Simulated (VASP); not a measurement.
**AlAs in VASP 6.6.1, single-point calculation**

INCAR

```
LASPH = .TRUE.
ISIF = 2
ISMEAR = 2
NSW = 0
GGA = PE
ENCUT = 520
PREC = Accurate
LWAVE = .FALSE.
NELM = 67
LREAL = .FALSE.
IBRION = -1
NBANDS = 11
SIGMA = 0.01
LCHARG = .FALSE.
EDIFF = 1E-7
```

KPOINTS

```
KPOINTS created by Atomic Simulation Environment
0
Gamma
8 8 8
0 0 0
```

POSCAR

```
Al As
 1.0000000000000000
    -0.1357261210000000    2.8451447486000001    2.8451447486000001
     2.8451447486000001   -0.1357261210000000    2.8451447486000001
     2.8451447486000001    2.8451447486000001   -0.1357261210000000
 Al  As
   1   1
Cartesian
 -0.0165254782028965 -0.0165254782028965 -0.0165254782028965
  1.4051663222528972  1.4051663222528972  1.4051663222528969
```

The recommended PBE PAW datasets give the neutral cell 8 valence electrons.

Command

```
mpirun -np 1 vasp_std
```

Q: Predict the outcome of this run.

A: It converged. Results: gap between bands v and c on the k mesh 1.02 eV; least direct gap on the k mesh 1.02 eV; pressure -2.8 GPa; largest force 0.05 eV/Å. Band v is the last that the valence electrons fill when counted band by band, and c is the next.

OSZICAR

```
N       E                     dE             d eps       ncg     rms          rms(c)
DAV:   1     0.133694792030E+02    0.13369E+02   -0.28645E+03  1430   0.537E+02
DAV:   2    -0.855392119353E+01   -0.21923E+02   -0.21026E+02  1787   0.851E+01
DAV:   3    -0.952782200099E+01   -0.97390E+00   -0.97248E+00  1803   0.180E+01
DAV:   4    -0.953567604030E+01   -0.78540E-02   -0.78535E-02  1652   0.192E+00
DAV:   5    -0.953583139855E+01   -0.15536E-03   -0.15536E-03  1725   0.263E-01    0.300E+00
DAV:   6    -0.934642744632E+01    0.18940E+00   -0.37578E-01  1565   0.214E+00    0.172E+00
DAV:   7    -0.931798031373E+01    0.28447E-01   -0.16083E-01  1679   0.155E+00    0.659E-01
DAV:   8    -0.931862442798E+01   -0.64411E-03   -0.12296E-02  1597   0.507E-01    0.115E-01
DAV:   9    -0.931871424758E+01   -0.89820E-04   -0.59434E-04  1735   0.131E-01    0.642E-02
DAV:  10    -0.931886941753E+01   -0.15517E-03   -0.21489E-04  1562   0.774E-02    0.889E-03
DAV:  11    -0.931887784365E+01   -0.84261E-05   -0.22863E-05  1756   0.224E-02    0.675E-03
DAV:  12    -0.931887883091E+01   -0.98726E-06   -0.33429E-06  1586   0.984E-03    0.222E-03
DAV:  13    -0.931887898939E+01   -0.15847E-06   -0.25208E-07  1783   0.262E-03    0.136E-03
DAV:  14    -0.931887901601E+01   -0.26628E-07   -0.19772E-08  1038   0.838E-04
   1 F= -.93188790E+01 E0= -.93188790E+01  d E =-.613472E-55
```

Standard output (part)

```
POSCAR found type information on POSCAR AlAs
 POSCAR found :  2 types and       2 ions
 LDA part: xc-table for (Slater+PW92), standard interpolation
 POSCAR, INCAR and KPOINTS ok, starting setup
 WAVECAR not read
 entering main loop
```

On sound settings PBE gives a gap of 1.02 eV on its mesh and a pressure of -2.8 GPa for the intended cell.

Time and hardware: the VASP run behind this (2 atoms in its input) took 30 s (wall time) on one MPI rank of Intel Xeon Platinum 8488C. The host was shared with other jobs, which can slow a run.
